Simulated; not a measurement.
An input:

```yaml
crystal:
  lattice:
    - [2.822622993, 0.0, 0.0]
    - [0.0, 2.822622993, 0.0]
    - [0.0, 0.0, 2.822622993]
  atoms:
    - { symbol: Ag, position: [0.0, 0.0, 0.0] }
hamiltonian:
  xc: revpbe
  pseudopotentials:
    kind: paw
    paw:
      Ag: "pseudopotentials/Ag.paw"
basis:
  ecutwfc: 420
  fft_grid_basis: typed
kpoints:
  mp_grid: { grid: [18, 18, 18], shift: [0, 0, 0] }
magnetization:
  spin_polarized: false
scf:
  occupations: { method: fermi_dirac, width: 0.1 }
output:
  stress: true
  write_density: true
  write_potential: true
  elf: true
  volumetric_format: npy
```

and its output:

```
Engine: dft, aarch64-unknown-linux-gnu
Pseudopotentials: kind: paw
Pseudopotential: Ag, paw, valence charge 19, recommended cutoff 420 eV (normal) 
Functional definition: revPBE
  parameter kappa = 1.245
  parameter beta = 0.06672455060314922
  exchange = pbe_x(kappa = kappa, mu = beta*pi^2/3)
  correlation = pbe_c(beta = beta)
Crystal: 1 atoms, lattice volume = 22.488 Å³
Basis set: ecut = 420 eV, 461 PW (Γ)
Bands: 14, of which v1, the nominal top of the filled ones, is band 10 counted from 1 (9 counted from 0)
Symmetry: 48 space group operations
Space group: Pm-3m (ITA 221), of the structure as read, at distance tolerance 2.8e-5 Å
k-points: 220 of 5832
Non-local potential: Ag, projectors of the file, l = 0: 3, l = 1: 2, l = 2: 2, l = 3: 1
PAW form: soft (Blöchl's): semilocal exchange-correlation on the pseudo side does not see the compensation charge
PAW frozen core: Ag, regenerated for the run's functional, and the local potential with it (the file was generated under x = pbe(κ = 0.804, μ = 0.2195149727645171), c = pbe(β = 0.06672455060314922))
PAW one-centre angular grid: Ag, 590 points (default); XC on 64 Gauss nodes
Initial density: superposition of atomic densities (neutral atoms: chi_scale 0, normalization atom), corrected by the library's trained network
Initial wavefunctions: pseudopotential atomic-orbital guess
Functional: x = revpbe(κ = 1.245, μ = 0.2195149727645171), c = pbe(β = 0.06672455060314922)
SCF iter   1: F=—  HF=-7595.928986 eV  |F-HF|=—  |Δ(HF+E_count)|=         —  Δρ=3.27e-3  dr2=1.81e-3  ethr=1.77e-3  ⟨swp⟩=5.0  Hψ=15377  notcnv=0
SCF iter   2: F=—  HF=-7595.928903 eV  |F-HF|=—  |Δ(HF+E_count)|=   8.31e-5  Δρ=1.21e-3  dr2=1.40e-4  ethr=9.51e-6  ⟨swp⟩=2.3  Hψ=6089  notcnv=0
SCF iter   3: F=—  HF=-7595.928985 eV  |F-HF|=—  |Δ(HF+E_count)|=   8.19e-5  Δρ=4.43e-4  dr2=1.79e-5  ethr=7.39e-7  ⟨swp⟩=1.6  Hψ=3268  notcnv=0
SCF iter   4: F=—  HF=-7595.928999 eV  |F-HF|=—  |Δ(HF+E_count)|=   1.37e-5  Δρ=1.49e-5  dr2=4.51e-8  ethr=9.42e-8  ⟨swp⟩=2.1  Hψ=3813  notcnv=0
iter 5 did not close the SCF: its close was put off for the readings that it lacked (scf_convergence_deferred on its scf_iter line)
SCF iter   5: F=-7595.928999 eV  HF=-7595.928999 eV  |F-HF|=1.14e-9  |Δ(HF+E_count)|=   6.42e-8  Δρ=2.52e-6  dr2=6.05e-10  ethr=2.38e-10  ⟨swp⟩=2.0  Hψ=4424  notcnv=0
SCF iter   6: F=-7595.928999 eV  HF=-7595.928999 eV  |F-HF|=1.91e-11  |Δ(HF+E_count)|=   1.38e-9  Δρ=3.24e-7  dr2=2.60e-11  ethr=3.18e-12  ⟨swp⟩=4.6  Hψ=14572  notcnv=0
SCF 1 converged in 6 iterations: F = -7595.928999 eV  dr2 = 2.60e-11
SCF converged after 6 iterations
Free energy (F): -7595.928999 eV
Harris-Foulkes:  -7595.928999 eV  (|F-HF|=1.91e-11)
Internal energy: -7595.920239 eV  (E = F + TS)
E sigma→0 (E₀):  -7595.924619 eV
Entropy (-TS):   -0.008759 eV (-8.759 meV/atom)
Fermi energy:    12.019051 eV
--- Per-component energies (eV) ---
  E_band       = -326.601443
  E_kinetic    = 526.692219
  E_local      = -2707.445040  (includes V_loc(G=0)·N_el)
  E_nonlocal   = 79.920907
  E_hartree    = 1210.113289
  E_xc         = -184.054851
  E_vxc        = -233.376120  (∫ρ·V_xc dr)
  E_paw        = -3908.419005  (= ΣΔE_a)
  E_vpaw       = -412.619949  (= ΣTr[D̂ρ^β])
  E_aug_tail   = 0.000315  (compensation charges beyond the density's cutoff)
  E_ewald      = -2612.648613
  E_core_change = -0.079459  (= ΣΔE_core)
  E_smearing   = -0.008759  (= −TS)
  E_closure    = -0.000000  (closes the sum)
  Σ components = -7595.928999   (vs F -7595.928999, Δ=0.00e0)
--- Stress (GPa, compression-positive) ---
       -2.033678       0.000000       0.000000
        0.000000      -2.033678       0.000000
       -0.000000       0.000000      -2.033678
  P = ⅓ Tr σ = -2.0337 GPa (-20.337 kbar)
--- Band table (eV; the first three rows and the last of 220) ---
  k-point 0: bands = ["-79.5199", "-42.9490", "-42.9490", "-42.9490", "6.0893", "6.6396", "6.6396", "9.1702", "9.1702", "9.1702", "25.3363", "25.3363", "25.3363", "29.9660"]
  k-point 1: bands = ["-79.5196", "-42.9524", "-42.9487", "-42.9487", "6.1533", "6.6470", "6.6798", "9.1435", "9.1435", "9.1724", "24.6220", "25.4315", "25.4315", "29.9265"]
  k-point 2: bands = ["-79.5189", "-42.9622", "-42.9480", "-42.9480", "6.3210", "6.6684", "6.8215", "9.0675", "9.0675", "9.1788", "23.1558", "25.7114", "25.7114", "29.8108"]
  k-point 219: bands = ["-79.4958", "-43.0405", "-43.0405", "-43.0405", "7.1308", "7.1308", "7.1308", "9.8805", "9.8805", "20.0031", "20.0031", "20.0031", "22.0629", "25.4097"]
```

Timing: the revPBE equation of state behind this took 2.5 s of wall time on 2 threads (processor not recorded). The program was a development build.
